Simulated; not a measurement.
What DFT gives for LaCuSeO

```
Cu La Se O
1.0
     4.10474   -0.12797   -0.09251
    -0.12797    4.07327   -0.09328
    -0.20011   -0.20178    8.45668
Cu La Se O
2 2 2 2
Direct
  0.25564 0.74709 0.49763
  0.75485 0.27093 0.49167
  0.26233 0.22532 0.13858
  0.75214 0.76355 0.86406
  0.24735 0.25619 0.67480
  0.76315 0.74040 0.32238
  0.24277 0.76104 0.99040
  0.73529 0.25107 0.99644
```

Method: r2SCAN, with U = 2.02 eV and J = 0.83 eV on Cu d (atomic projectors), collinear spin; PAW, plane waves to 500 eV, 5×5×2 (shifted by 0, 0, 0.5 steps) mesh, fermi-dirac occupations (width 0.0826 eV), atoms fixed.

The state carries no moments; the state need not be the lowest.

(1) Which orbitals make up the band edges?

(2) Is there a gap, and of what kind?

(3) Where is the largest force?

(4) How is the charge shared?

(5) Describe some of the short contacts.

(6) What does the stress say?

Origin: a strained cell with displaced atoms, so it need not be a known compound. Caveats: the input typed no starting moments; an odd or shifted mesh can miss the band edges, so this level's true gap may be smaller; atoms or cell far from equilibrium.

Results:

(1) Within 0.7 eV of the edges, the states project mainly on Se p (47 %) and Cu d (41 %) below the gap and on La d (39 %), La f (18 %) and Cu s (14 %) above it.

(2) The gap on the k mesh is 2.10 eV; the mesh may miss the band edges, so the true gap of this level can be smaller.

(3) The largest is on La4: 2.05 eV/Å, components (-0.84, -0.93, -1.62). It makes 135° with the line to a nearest neighbour, O7 at 2.24 Å, pointing away from it.

(4) Bader charges in e: La +2.01, Cu +0.33, Se -1.01, O -1.33. In the mean La gives up most and O takes most.

(5) La–O at 2.22 Å: least valence density 0.65 e/Å³ and ELF 0.29 there. Cu–Se at 2.44 Å: least valence density 0.41 e/Å³ and ELF 0.23 there. Cu–Cu at 2.74 Å: least valence density 0.20 e/Å³ and ELF 0.17 there. Both are smooth PAW fields, read partly inside the augmentation spheres.

(6) The pressure is 4.3 GPa (compression positive), so with the atoms held at these fractions the cell would first expand; the forces are large, so a full relaxation may end otherwise. The principal stresses 0.3, 1.0, 11.5 GPa differ, so its shape would change too.

Cost: the run behind this (8 atoms in its input) took 2.9 min of wall time on one thread (processor not recorded). The program was a development build.
